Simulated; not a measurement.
# InBi: a single-point run

Aim: a sound single-point run of InBi. The structure is shown as the input types it. The cell is built on a prototype (h-MgO type) and needn't be the phase found in nature.

Computed with an electronic-structure code (density functional or hybrid calculation with the settings of its input, plane waves (as first typed), unless a step's input says otherwise).

3 further runs of the same task are left out: 1 for a known fault of the program, 2 that didn't finish.

## Step 1: The starting structure

It takes space group P6_3/mmc (No. 194, hexagonal). Conventional cell: a = 5.206 Å, b = 5.206 Å, c = 6.311 Å, α = 90.00°, β = 90.00°, γ = 120.00°. In (site symmetry -6m2) is surrounded by 5 Bi at 3.01 to 3.16 Å. Bi (site symmetry -6m2) has 5 In at 3.01 to 3.16 Å as nearest neighbours.

Structure file:

```
In Bi
1.0
     5.20581    0.00000    0.00000
    -2.60291    4.50837    0.00000
     0.00000    0.00000    6.31100
In Bi
2 2
Direct
  0.33333 0.66667 0.25000
  0.66667 0.33333 0.75000
  0.66667 0.33333 0.25000
  0.33333 0.66667 0.75000
```

## Step 2: The run

input.yaml

```yaml
crystal:
  lattice:
    - [5.2058142202, 0.0, 0.0]
    - [-2.6029071101, 4.508367362, 0.0]
    - [0.0, 0.0, 6.3110042863]
  atoms:
    - { symbol: In, position: [0.3333333333, 0.6666666667, 0.25] }
    - { symbol: In, position: [0.6666666667, 0.3333333333, 0.75] }
    - { symbol: Bi, position: [0.6666666667, 0.3333333333, 0.25] }
    - { symbol: Bi, position: [0.3333333333, 0.6666666667, 0.75] }
kpoints:
  mp_grid: { grid: [6, 6, 4] }
hamiltonian:
  xc: r2scan
scf:
  occupations: { method: fermi_dirac, width: 0.02 }
  n_extra_bands: 5
  max_iter: 83
output:
  forces: true
  stress: true
  eigenvalues: true
basis:
  ecutwfc: 80
```

The run is started by

```bash
$ dft run input.yaml --threads 4 --pin off --max-ram 3686MiB --backend cpu --events-out ev --progress --plain --runs-dir out
```

**Question.** How will this run end, and is anything wrong with its input?

The run converged and reported no error, with warnings (cutoff below recommended). It gives a pressure of -39 GPa, which is large.

In the input, basis.ecutwfc is 80. The basis cutoff is far too low: the plane waves can't represent the orbitals near the cores. The potentials' recommended cutoff is 500 eV.

Run again and compare: delete basis.ecutwfc (the default then holds).

Of two timed runs behind this (inputs of 4 atoms), the shorter took 1 s of wall time and the longer 4.6 s, on 4 threads (processor not recorded). Of these: r2SCAN single point, 4.6 s. The program was a development build.
